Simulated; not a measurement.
## I started on an O site in cubic perovskite BaTiO3, 40 atoms, charge 0

All numbers come from an electronic-structure code (PAW, plane waves, no spin–orbit coupling) at the single k point (¼, ¼, ¼) without its symmetry partners. The atoms were relaxed with PBEsol in a fixed cell; other functionals are single points on those atoms unless said otherwise. The valence top and gap of the host come from its small cell on a dense mesh, with the band extrema sought between the mesh points, lined up by the mean potential, PBEsol gap 1.81 eV, r²SCAN gap 2.22 eV.

Cell: a = 7.940 Å, b = 7.940 Å, c = 7.940 Å, α = 90.00°, β = 90.00°, γ = 90.00°.

Nearest atoms after relaxation, from the placed atom (for vacancies from the middle of the vacant sites): Ti at 2.39 Å, Ti at 2.39 Å, O at 2.76 Å, O at 2.76 Å, O at 2.84 Å, O at 2.85 Å, Ba at 2.90 Å, Ba at 2.94 Å.

Chemical potentials μ are those of reference phases of the elements at zero temperature by the same functional (the usual solids, diamond for C, grey Sn, and the molecules H2, N2, O2, F2, Cl2, Br2 and S8).

| functional | E(defect) − E(host) − Σ nμ + q·E_VBM (eV) | monopole (eV) | alignment (eV) | formation energy at E_F = VBM (eV) | moment (μB) | wall time, shared host |
| --- | --- | --- | --- | --- | --- | --- |
| PBEsol | 10.25 | 0.00 | 0.00 | 10.25 | 1.0 | 45 s on NVIDIA H100 (relaxation) |
| r²SCAN | 11.62 | 0.00 | 0.00 | 11.62 | 1.0 | 3.5 min on 2 threads of EPYC 7R13 |

r²SCAN one-electron levels near the gap (the ten most localised at most), from the host's valence top:

```
level (eV)  spin  filling  atoms sharing it  element of the atom with most weight
     -0.17  down     1.00              17.3                                spread
     -0.16    up     1.00              17.2                                spread
     -0.06  down     1.00              18.2                                spread
     -0.05    up     1.00              18.0                                spread
      0.23  down     1.00              18.0                                spread
      0.29    up     1.00              17.7                                spread
      0.68  down     1.00              11.7                                     I
      0.68    up     1.00              11.9                                     I
      0.71  down     1.00              10.9                                     I
      0.71    up     1.00              11.0                                     I
```

All elements are taken at their own reference at once; growth conditions shift these energies, within the limits that competing phases set.

The ideal cubic host may itself distort, and that gain is in these energies.

One k point and a cell of this size can leave errors of several tenths of an eV in such numbers.
